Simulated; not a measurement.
**Structures of Na3B: which is lowest?**

Plane-wave DFT with scalar-relativistic PAW potentials, cutoff 420 eV, Γ-centred meshes chosen by cell and gap, Gaussian smearing with energies taken to zero width. Every cell was relaxed (cell and atoms) in a run of its own, within the symmetry of its start. Functional: PBE.

Relaxed structures (starts from databases or built by putting these elements on another compound's sites):
A. Pm-3m, 4 atoms in the computed cell, a = 5.244 Å; sites (symmetry × multiplicity) Na 4/mm.m × 3, B m-3m × 1; start: built
B. Pm-3n, 8 atoms in the computed cell, a = 5.567 Å; sites (symmetry × multiplicity) Na -4m.2 × 6, B m-3. × 2; start: built
C. I4/mmm, 4 atoms in the computed cell, a = 4.649 Å, c = 7.939 Å; sites (symmetry × multiplicity) Na -4m2 × 4 + 4/mmm × 2, B 4/mmm × 2; start: built

**Question.** Rank them by energy. Could pressure change the order?

**Answer.**
| structure | group | E − E(lowest) (meV/atom) | V (Å³/atom) | gap on mesh (eV) |
| --- | --- | --- | --- | --- |
| C | I4/mmm | 0.0 | 21.45 | 0.00 |
| B | Pm-3n | 7.4 | 21.57 | 0.00 |
| A | Pm-3m | 32 | 36.05 | 0.00 |

C is lowest, 7 meV/atom under B. The lowest is also the densest of these, so pressure wouldn't bring one of the others in at first order. Other structures may lie lower than all of these, and vibrations aren't counted.

Timing: 3 timed runs behind this (PBE cell relaxation; inputs of 4 to 8 atoms) needed 16 s to 3.2 min of wall time each, on one thread of Intel Xeon Platinum 8375C (Ice Lake). Launch command: `dft run input.yaml --threads 1 --pin off --max-ram 2560MiB --backend cpu --events-out ev --progress --plain --runs-dir out`. The hosts were shared with other jobs. The program was a development build.
